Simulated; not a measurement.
Zr3SiO8 on the sites of the anatase structure (relaxed group Cm) at its r2SCAN geometry, run in a PAW code at 3 levels of theory. Values at 0 K without nuclear motion; no magnetic order is allowed, and the phase may be a hypothetical one.

The PBE+SOC input:
```yaml
crystal:
  lattice:
    - [5.5086557191, -1.9679528154, 0.0966528276]
    - [5.5086557191, 1.9679528154, 0.0966528276]
    - [-2.8215944829, 0.0, 7.0997256875]
  atoms:
    - { symbol: Zr, position: [-0.0259017415, -0.0259017415, -0.0158262223] }
    - { symbol: Zr, position: [0.2580846425, 0.2580846425, 0.368446305] }
    - { symbol: O, position: [0.4636833721, 0.4636833721, 0.4737152228] }
    - { symbol: O, position: [0.2270923991, 0.2270923991, 0.0938214184] }
    - { symbol: O, position: [0.0535644755, 0.0535644755, 0.2664483661] }
    - { symbol: O, position: [0.80537025, 0.80537025, 0.4188813062] }
    - { symbol: Zr, position: [0.0116275043, 0.0116275043, 0.5086603317] }
    - { symbol: Si, position: [0.2401565777, 0.2401565777, 0.873623611] }
    - { symbol: O, position: [0.4124853644, 0.4124853644, 0.9508204148] }
    - { symbol: O, position: [0.215818898, 0.215818898, 0.6307121497] }
    - { symbol: O, position: [0.0655002944, 0.0655002944, 0.7940169062] }
    - { symbol: O, position: [0.7725179634, 0.7725179634, 0.8866801905] }
kpoints:
  mp_grid: { grid: [8, 8, 4] }
  band_path:
    path:
      - [0.0, 0.0, 0.0]
      - [-0.2864359739, 0.2864359739, 0.0]
      - [-0.7135640261, -0.2864359739, 0.0]
      - [-0.5, -0.5, 0.0]
      - [-0.5, -0.5, 0.5]
      - [-0.7321130022, -0.2678869978, 0.5]
      - [-0.2678869978, 0.2678869978, 0.5]
      - [0.0, 0.0, 0.5]
      - [-0.5, 0.0, 0.5]
      - [0.239583, -0.25, -0.5]
    npoints: 1
hamiltonian:
  xc: pbe
scf:
  occupations: { method: fixed }
  n_extra_bands: 14
magnetization:
  noncollinear: true
  spin_orbit: true
output:
  forces: true
  stress: true
  eigenvalues: true
```

Main results, then, where recorded, the levels near the gap in eV from the Fermi energy (columns number the bands from 0), one row a point of the path (Γ, C, C₂, Y₂, M₂, D, D₂, A, L₂, (0.240, -1/4, -1/2)):
```
Crystal: 12 atoms, lattice volume = 155.006 Å³
Symmetry: 2 space group operations + 2 with time reversal
Magnetic group: BNS 8.33 (UNI 40)
```
```
Basis set: ecut = 420 eV, 3057 PW (Γ)
Bands: 102, of which v1, the nominal top of the filled ones, is band 88 counted from 1 (87 counted from 0)
k-points: 78 of 256 (time reversal used)
Free energy (F): -17746.781963 eV
Fermi energy:    7.885459 eV
--- Forces (eV/Å), atoms counted from 1 ---
  atom   1  Zr      0.05152      0.00000      0.05560
  atom   2  Zr    -0.01769      0.00000    -0.02438
  atom   3  O       0.05014      0.00000      0.00805
  atom   4  O     -0.07438      0.00000      0.22011
  atom   5  O     -0.03044      0.00000    -0.02194
  atom   6  O     -0.05486      0.00000      0.01509
  atom   7  Zr    -0.03119      0.00000    -0.06650
  atom   8  Si    -0.02293      0.00000    -0.04014
  atom   9  O       0.20863      0.00000      0.06879
  atom  10  O       0.10662      0.00000    -0.17804
  atom  11  O     -0.18181      0.00000    -0.03361
  atom  12  O     -0.00372      0.00000    -0.00299
--- Stress (GPa, compression-positive) ---
        3.962073       0.000000       0.083467
        0.000000       3.364704       0.000000
        0.083467       0.000000       3.762344
  P = ⅓ Tr σ = 3.6964 GPa (36.964 kbar)
```

The PBE+SOC gap is indirect, 3.37 eV (k = (0.240, -1/4, -1/2) to Γ), below the direct gap of 3.59 eV at L₂.

Question: Another run on the same cell gave
```
Basis set: ecut = 500 eV, 3947 PW (Γ)
Bands: 51, of which v1, the nominal top of the filled ones, is band 44 counted from 1 (43 counted from 0)
k-points: 78 of 256 (time reversal used)
Free energy (F): -17792.364807 eV
Fermi energy:    7.548569 eV
--- Forces (eV/Å), atoms counted from 1 ---
  atom   1  Zr    -0.00034      0.00000    -0.00017
  atom   2  Zr      0.00028      0.00000      0.00057
  atom   3  O     -0.00015      0.00000    -0.00049
  atom   4  O       0.00024      0.00000    -0.00088
  atom   5  O       0.00027      0.00000    -0.00044
  atom   6  O     -0.00049      0.00000      0.00005
  atom   7  Zr      0.00006      0.00000      0.00015
  atom   8  Si      0.00042      0.00000      0.00138
  atom   9  O       0.00034      0.00000      0.00025
  atom  10  O     -0.00038      0.00000    -0.00054
  atom  11  O     -0.00003      0.00000    -0.00016
  atom  12  O     -0.00019      0.00000      0.00030
--- Stress (GPa, compression-positive) ---
        0.011511       0.000000       0.000621
        0.000000       0.008234       0.000000
        0.000621       0.000000       0.012268
  P = ⅓ Tr σ = 0.0107 GPa (0.107 kbar)
```
```tsv
band_40	band_41	band_42	band_43	band_44	band_45	band_46
-1.358	-0.988	-0.643	-0.604	3.875	4.661	4.937
-1.458	-1.208	-1.052	-0.084	4.074	4.452	4.933
-1.458	-1.208	-1.052	-0.084	4.074	4.452	4.933
-1.136	-1.125	-0.539	-0.493	4.024	4.384	4.678
-1.258	-0.847	-0.708	-0.673	4.386	4.455	4.713
-1.223	-0.976	-0.838	-0.005	4.080	4.666	4.982
-1.223	-0.976	-0.838	-0.005	4.080	4.666	4.982
-1.203	-0.905	-0.848	-0.648	4.386	4.626	4.867
-1.287	-0.915	-0.835	-0.004	4.043	4.803	5.008
-1.226	-0.970	-0.834	0.000	4.072	4.724	4.988
```
Which level of theory and mesh gave it?

Answer: It is r2SCAN, on 8×8×4; the blocks that differ from the first input, but for the band path:
```yaml
hamiltonian:
  xc: r2scan
scf:
  occupations: { method: fixed }
  n_extra_bands: 7
```
(magnetization left out)
The r2SCAN gap is indirect, 3.87 eV (k = (0.240, -1/4, -1/2) to Γ), below the direct gap of 4.05 eV at L₂. The mean stress is close to zero (0.01 GPa).

PBE0. Against the first input these blocks differ (the band path and keys that only write files left aside):
```yaml
kpoints:
  mp_grid: { grid: [4, 4, 2] }
hamiltonian:
  xc: pbe0
scf:
  occupations: { method: fixed }
  n_extra_bands: 7
```
(magnetization left out)

```
Basis set: ecut = 420 eV, 3057 PW (Γ)
Bands: 51, of which v1, the nominal top of the filled ones, is band 44 counted from 1 (43 counted from 0)
k-points: 14 of 32 (time reversal used)
Exchange kernel: α = 0.2500, full range, Wigner–Seitz truncation, v(0) = 9907.0431 eV·Å³, q-mesh 4×4×2
hybrid outer 1: dexx = +7.906e-2 eV, tail = 1.32e-4 eV
hybrid outer 2: dexx = +8.817e-6 eV, tail = 3.49e-8 eV, Δε = 4.21e-3 eV, ΔF = 1.56e-2 eV/Å
hybrid outer 3: dexx = +1.292e-9 eV, tail = 1.01e-9 eV, Δε = 6.29e-5 eV, ΔF = 2.20e-4 eV/Å
Free energy (F): -17750.792030 eV
Fermi energy:    6.412553 eV
--- Forces (eV/Å), atoms counted from 1 ---
  atom   1  Zr    -0.17006      0.00000    -0.06224
  atom   2  Zr      0.09374      0.00000    -0.04242
  atom   3  O     -0.09763      0.00000    -0.02590
  atom   4  O     -0.09499      0.00000      0.09908
  atom   5  O       0.08446      0.00000      0.00488
  atom   6  O       0.10439      0.00000    -0.02397
  atom   7  Zr    -0.00160      0.00000      0.04893
  atom   8  Si      0.01087      0.00000      0.03475
  atom   9  O       0.03274      0.00000      0.01473
  atom  10  O     -0.13940      0.00000    -0.11529
  atom  11  O     -0.02625      0.00000    -0.00966
  atom  12  O       0.20371      0.00000      0.07709
--- Stress (GPa, compression-positive) ---
       -2.035754       0.000000      -0.191946
        0.000000      -1.574945       0.000000
       -0.191946       0.000000      -1.792266
  P = ⅓ Tr σ = -1.8010 GPa (-18.010 kbar)
```
```tsv
band_40	band_41	band_42	band_43	band_44	band_45	band_46
-1.392	-1.002	-0.676	-0.582	5.741	6.548	6.866
-1.501	-1.228	-1.068	-0.077	5.968	6.378	6.867
-1.501	-1.228	-1.068	-0.077	5.968	6.378	6.867
-1.176	-1.151	-0.511	-0.508	5.914	6.276	6.584
-1.286	-0.870	-0.701	-0.695	6.287	6.346	6.612
-1.263	-0.999	-0.854	-0.006	6.002	6.575	6.914
-1.263	-0.999	-0.854	-0.006	6.002	6.575	6.914
-1.243	-0.883	-0.872	-0.675	6.282	6.533	6.777
-1.317	-0.936	-0.852	-0.004	5.958	6.733	6.943
-1.266	-0.992	-0.852	0.000	5.995	6.639	6.922
```

The PBE0 gap is indirect, 5.74 eV (k = (0.240, -1/4, -1/2) to Γ), below the direct gap of 5.96 eV at L₂. The mean pressure at these positions is -1.8 GPa, compression counted positive. (The program warns that its thresholds are loose for a hybrid's stress.)

The hybrids run on coarser meshes, which limits their stresses and small splittings of levels.

Totals of different functionals, or with and without spin-orbit coupling, can't be compared.

Only the levels marked +SOC include spin-orbit coupling.

Time and hardware: 6 timed runs behind this (inputs of 12 atoms) needed 4.2 to 51 s of wall time each (median 15 s), on one NVIDIA H100 GPU, with 2 threads of AMD EPYC 7R13 (Zen 3). Among them: PBE band structure, 4.2 s; r2SCAN single point, 10 s; r2SCAN relaxation, 19 s; PBE relaxation, 33 s; PBE0 single point, 51 s. The times give a sense of scale, and aren't a controlled comparison. The hosts were shared, and the program was a development build.
